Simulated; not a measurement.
Theory: DFT PBE, scalar-relativistic, plane waves, PAW. Settings: cutoff 420 eV, Γ-centred meshes spaced at most about 0.3 Å⁻¹, and about 0.25 Å⁻¹ or finer for metals (2π included), Gaussian smearing. No spin polarisation.

Energies over the elements count from the elements' standard structures at the same level, with no fitted energy shifts.

These are static total energies at zero pressure. These runs have no spin–orbit coupling, which can matter for Bi.

Other known phases may be missing.

Question: Which compounds of Be and Bi are stable? The compositions tried were Be3Bi, Be2Bi, Be3Bi2, BeBi, BeBi2, BeBi3.

Answer: Not one of these. All lie above the elements, the nearest, BeBi2, by 0.319 eV/atom.
